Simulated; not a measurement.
Method: r2SCAN, no spin polarisation; PAW, plane waves to 500 eV, 4×4×4 Γ-centred mesh, fermi-dirac occupations (width 0.0967 eV), atoms fixed.

Computed maps in the lattice plane spanned by a (left to right, 6.83 Å, 21 points from zero) and c (bottom to top, 6.80 Å, 21 points from zero), 90° apart, at height 0.250 along b. The fields are smooth PAW ones with compensation charges, not the true ones near nuclei.

Valence density. Digits on a logarithmic scale: 0 up to 0.03 e/Å³, each further digit a factor of 1.6, 9 from 1.3 e/Å³ up:
```
963234677653212357999
974223455432123579999
963111222222235789999
752000011223456899999
531000001245667999986
310000002457788999864
100000002468999887643
111100013579999976421
344321002579999975322
577642102468999864224
899864211246788653235
999986421134566542246
999998642122333321146
899999764322221100135
679999875543210000024
457899987665310000002
235789999976420000001
123567999997531000000
212357999997520001222
432246899996420023455
742245799975311235788
```

The cell is KCSeN. Which atoms lie within 0.2 Å of this plane, and where (fractions of a and c)?

N at (0.08, 0.40), N at (0.92, 0.90), C at (0.20, 0.28), C at (0.80, 0.78), Se at (0.39, 0.10), Se at (0.61, 0.59). The whole cell:
```
K N C Se
1.0
     6.82568    0.00000    0.00000
     0.00000    7.76857    0.00000
     0.00000    0.00000    6.80006
K N C Se
4 4 4 4
Direct
  0.21200 0.00000 0.75000
  0.78800 0.50000 0.25000
  0.78800 0.00000 0.25000
  0.21200 0.50000 0.75000
  0.08000 0.25000 0.40000
  0.92000 0.25000 0.90000
  0.08000 0.75000 0.10000
  0.92000 0.75000 0.60000
  0.20500 0.25000 0.28000
  0.79500 0.25000 0.78000
  0.20500 0.75000 0.22000
  0.79500 0.75000 0.72000
  0.38500 0.25000 0.09500
  0.61500 0.25000 0.59500
  0.38500 0.75000 0.40500
  0.61500 0.75000 0.90500
```

Origin: a known structure type with other elements, at an estimated volume, so it need not be a known compound.

Cost: the run behind this (16 atoms in its input) took 3.7 min of wall time on one thread (processor not recorded). The program was a development build.
